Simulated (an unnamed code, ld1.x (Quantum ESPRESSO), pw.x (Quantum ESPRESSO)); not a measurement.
Mg (Z = 12): does the ultrasoft potential hold in the solid?

- Element: magnesium (Mg)
- Generator: ld1.x (Quantum ESPRESSO) 7.5
- Type: ultrasoft
- Functional: PBE
- Relativity: scalar-relativistic
- Frozen core: [Ne]
- Valence charge: 2
- Reference configuration: 3s1 3p0 (charge +1)
- Partial waves: 3s (bound): rcut 1.90, rcutus 2.60 bohr; 3s channel at -0.45 Ry: rcut 1.90, rcutus 2.60 bohr; 3p (bound, empty): rcut 2.00, rcutus 2.55 bohr; 3p channel at 4.8 Ry: rcut 2.00, rcutus 2.55 bohr; 3d channel at 0.4 Ry: rcut 2.35, rcutus 2.90 bohr; 3d channel at 0.75 Ry: rcut 2.35, rcutus 2.90 bohr
- Local potential: all-electron potential smoothed inside 2.00 bohr (lloc = -2)
- Core correction: none
- Augmentation charge: PSQ, inside the norm-conserving radii

Crystal test: sc Mg in pw.x 7.5, no spin, 11³ k-points, Fermi–Dirac smearing 0.01 Ry, cutoffs 40/320 Ry. The reference is all-electron LAPW (unnamed code) with the same functional, mesh and smearing; V0 and B0 come from Birch–Murnaghan fits to the pressures at five volumes. Errors are pseudo minus all-electron; Δ is the rms difference of the E(V) curves that follow from these fits, minima aligned, over ±6 % about the mean V0. Mesh and smearing are coarse, so the numbers serve the comparison and aren't converged zero-temperature values; the lattice is a test structure that the element need not adopt.

All-electron: a0 = 3.021 Å (V0 = 27.58 Å³/atom), B0 = 22.7 GPa.

**Question.** How far does the potential miss the all-electron equation of state?

**Answer.** mean pressure error (GPa): +0.23; a0 (Å): 3.032; a0 error (%): +0.35; B0 error (%): -2.7; Δ (meV/atom): 1.4.

```json
{"V (Å³/atom)": "26.402", "P all-electron (GPa)": "1.08", "P pseudo (GPa)": "1.33"}
{"V (Å³/atom)": "27.097", "P all-electron (GPa)": "0.42", "P pseudo (GPa)": "0.66"}
{"V (Å³/atom)": "27.792", "P all-electron (GPa)": "-0.17", "P pseudo (GPa)": "0.07"}
{"V (Å³/atom)": "28.487", "P all-electron (GPa)": "-0.69", "P pseudo (GPa)": "-0.46"}
{"V (Å³/atom)": "29.182", "P all-electron (GPa)": "-1.14", "P pseudo (GPa)": "-0.93"}
```

**Question.** At the middle volume, how do free energy and pressure move when the wave cutoff is lowered (ecutrho held at 320 Ry)?

**Answer.**

| cutoff (Ry) | shift of F (meV/atom) | shift of P (GPa) |
| --- | --- | --- |
| 18 | +1.0 | +0.01 |
| 24 | +0.7 | +0.01 |
| 32 | +0.4 | +0.01 |

Input at the middle volume:

```
&control
  calculation='scf', prefix='x', pseudo_dir='./', outdir='./tmp', tstress=.true., disk_io='none'
/
&system
  ibrav=0, nat=1, ntyp=1, ecutwfc=40, ecutrho=320, nbnd=8,
  occupations='smearing', smearing='fd', degauss=0.01
/
&electrons
  conv_thr=1e-09, mixing_beta=0.4, electron_maxstep=70
/
ATOMIC_SPECIES
Mg 1.0 Mg.UPF
CELL_PARAMETERS angstrom
  3.02905110 0.00000000 0.00000000
  0.00000000 3.02905110 0.00000000
  0.00000000 0.00000000 3.02905110
ATOMIC_POSITIONS crystal
Mg 0.0000 0.0000 0.0000
K_POINTS automatic
11 11 11 0 0 0
```

```bash
pw.x < Mg.scf.in > Mg.scf.out
```

Lines of the output:

```
Message from routine setup:
     using ibrav=0 with symmetry is DISCOURAGED, use correct ibrav instead
     lattice parameter (alat)  =       5.7241  a.u.
     unit-cell volume          =     187.5497 (a.u.)^3
     number of electrons       =         2.00
     number of Kohn-Sham states=            8
     kinetic-energy cutoff     =      40.0000  Ry
     charge density cutoff     =     320.0000  Ry
     scf convergence threshold =      1.0E-09
     Exchange-correlation= PBE
     number of k points=    56  Fermi-Dirac smearing, width (Ry)=  0.0100
     iteration #  1     ecut=    40.00 Ry     beta= 0.40
     total energy              =      -1.74028349 Ry
     estimated scf accuracy    <       0.01320881 Ry
     iteration #  2     ecut=    40.00 Ry     beta= 0.40
     total energy              =      -1.74117104 Ry
     estimated scf accuracy    <       0.00494060 Ry
     iteration #  3     ecut=    40.00 Ry     beta= 0.40
     total energy              =      -1.74144115 Ry
     estimated scf accuracy    <       0.00001333 Ry
     iteration #  4     ecut=    40.00 Ry     beta= 0.40
     total energy              =      -1.74146461 Ry
     estimated scf accuracy    <       0.00000643 Ry
     iteration #  5     ecut=    40.00 Ry     beta= 0.40
     total energy              =      -1.74147202 Ry
     estimated scf accuracy    <       0.00000061 Ry
     iteration #  6     ecut=    40.00 Ry     beta= 0.40
     total energy              =      -1.74147212 Ry
     estimated scf accuracy    <       0.00000003 Ry
     iteration #  7     ecut=    40.00 Ry     beta= 0.40
     total energy              =      -1.74147217 Ry
     estimated scf accuracy    <          7.7E-09 Ry
     iteration #  8     ecut=    40.00 Ry     beta= 0.40
     the Fermi energy is     2.4443 ev
!    total energy              =      -1.74147218 Ry
     estimated scf accuracy    <          1.4E-10 Ry
     smearing contrib. (-TS)   =      -0.00190541 Ry
     The total energy is F=E-TS. E is the sum of the following terms:
     one-electron contribution =       1.05367202 Ry
     hartree contribution      =       0.00495591 Ry
     xc contribution           =      -0.81548379 Ry
     ewald contribution        =      -1.98271091 Ry
     convergence has been achieved in   8 iterations
          total   stress  (Ry/bohr**3)                   (kbar)     P=        0.67
     Message from routine punch:
     Nothing written, as per user request (disk_io='none')
```

The run at the middle volume (56 k-points, 8 iterations) took about 6.2 s on one core of a shared host (Neoverse-V1, 32 threads, 247 GiB, load 25).
